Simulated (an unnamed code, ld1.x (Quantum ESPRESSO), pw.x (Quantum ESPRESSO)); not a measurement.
sulfur: does the TM potential hold in the solid?

```json
{
  "Element": "sulfur (S)",
  "Generator": "ld1.x (Quantum ESPRESSO) 7.5",
  "Type": "norm-conserving Troullier–Martins (Kleinman–Bylander form)",
  "Functional": "PBEsol",
  "Relativity": "scalar-relativistic",
  "Frozen core": "[Ne]",
  "Valence charge": "6",
  "Reference configuration": "3s2 3p3.5 (charge +0.5)",
  "Partial waves": "3s (bound): rc 1.40 bohr; 3p (bound): rc 1.25 bohr; 3d channel at 0.15 Ry: rc 1.45 bohr",
  "Local potential": "all-electron potential smoothed inside 1.05 bohr (lloc = -1)",
  "Core correction": "Bessel-smoothed model core, default radius (core density twice the valence density)"
}
```

Atomic tests: cutoffs needed: 55 Ry and 110 Ry (the cutoffs (Ry, on a coarse ladder) from which the occupation-weighted sum of valence levels, in a spherical-Bessel basis at the reference potential, stays within 10 and 1 mRy of its value at 400 Ry); ghost test: no extra level below or beside the all-electron valence levels (s, p, d, f tested) (spherical-Bessel basis up to 400 Ry, 20 bohr box); largest excitation error: +22 meV (all-electron minus pseudo) for 3s2 3p2, out of 7 test configurations.

Crystal test: fcc S in pw.x 7.5, no spin, 14³ k-points, Fermi–Dirac smearing 0.01 Ry, cutoffs 135/540 Ry. The reference is all-electron LAPW (unnamed code) with the same functional, mesh and smearing; V0 and B0 come from Birch–Murnaghan fits to the pressures at five volumes. Errors are pseudo minus all-electron; Δ is the rms difference of the E(V) curves that follow from these fits, minima aligned, over ±6 % about the mean V0. Mesh and smearing are coarse, so the numbers serve the comparison and aren't converged zero-temperature values; the lattice is a test structure that the element need not adopt.

All-electron: a0 = 3.910 Å (V0 = 14.94 Å³/atom), B0 = 93.5 GPa.

Question: How far does the potential miss the all-electron equation of state?

Answer: mean pressure error (GPa): -0.62; a0 (Å): 3.901; a0 error (%): -0.22; B0 error (%): +0.9; Δ (meV/atom): 2.1.

```json
{"V (Å³/atom)": "14.241", "P all-electron (GPa)": "5.01", "P pseudo (GPa)": "4.29"}
{"V (Å³/atom)": "14.615", "P all-electron (GPa)": "2.18", "P pseudo (GPa)": "1.52"}
{"V (Å³/atom)": "14.990", "P all-electron (GPa)": "-0.29", "P pseudo (GPa)": "-0.90"}
{"V (Å³/atom)": "15.365", "P all-electron (GPa)": "-2.44", "P pseudo (GPa)": "-3.01"}
{"V (Å³/atom)": "15.739", "P all-electron (GPa)": "-4.33", "P pseudo (GPa)": "-4.86"}
```

Question: At the middle volume, how do free energy and pressure move when the wave cutoff is lowered (ecutrho kept at four times it)?

Answer:

```csv
cutoff (Ry),shift of F (meV/atom),shift of P (GPa)
61,+56.1,-2.48
81,+16.3,+0.04
108,+8.2,-0.31
```

The 8 pw.x runs together took about 3.5 min on one core of a shared server CPU.
